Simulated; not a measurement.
# CdSe at a changed volume — electric field gradients

The cell is an entry of the Crystallography Open Database (COD), relaxed with PBE at fixed cell and then changed (volume scaled by 1.02, ions relaxed).

```
CELL_PARAMETERS angstrom
4.32747 0.00000 0.00000
-2.16374 3.74770 0.00000
0.00000 0.00000 7.05643
ATOMIC_POSITIONS crystal
Cd 0.33333 0.66667 0.00048
Cd 0.66667 0.33333 0.50048
Se 0.33333 0.66667 0.37631
Se 0.66667 0.33333 0.87631
```

Atom numbers follow the list; atoms alike are taken as one site, whose name carries the number of the first.

Computed with an electronic-structure code: DFT, PBE, plane waves and PAW, scalar-relativistic, 420 eV cutoff, Γ-centred 12×12×6 k-points, Fermi–Dirac smearing 0.02 eV.

V_zz is the principal component of the electric field gradient with the largest magnitude, η = (V_xx − V_yy)/V_zz and C_Q = eQV_zz/h.

**Question.** What field gradients does the calculation give at each kind of site?

**Answer.** 

| site | atoms (order as listed) | first shell | V_zz (10²¹ V/m²) | η | C_Q (MHz) |
| --- | --- | --- | --- | --- | --- |
| Cd | 1, 2 | 4 Se at 2.65 Å | 0.16 | 0.00 | – |
| Se | 3, 4 | 4 Cd at 2.65 Å | 0.14 | 0.00 | – |

An axis of threefold or higher order runs through Cd and Se, so V_zz lies along it and η is zero.

Cd, Se have no stable isotope with a ground-state quadrupole moment in the table, so no C_Q is given.

Without spin–orbit coupling (the program notes it for Cd) the gradients can shift by some per cent, and by up to a factor of two, as the program warns.

Timing: the run behind this (4 atoms in its input) took 38 s of wall time on one thread of Intel Xeon Platinum 8375C (Ice Lake), with a peak memory of 0.68 GiB. Command: `dft run input.yaml --threads 1 --pin off --max-ram 3072MiB --backend cpu --events-out ev --progress --plain --runs-dir out`. The host was shared with other jobs. The program was a development build.
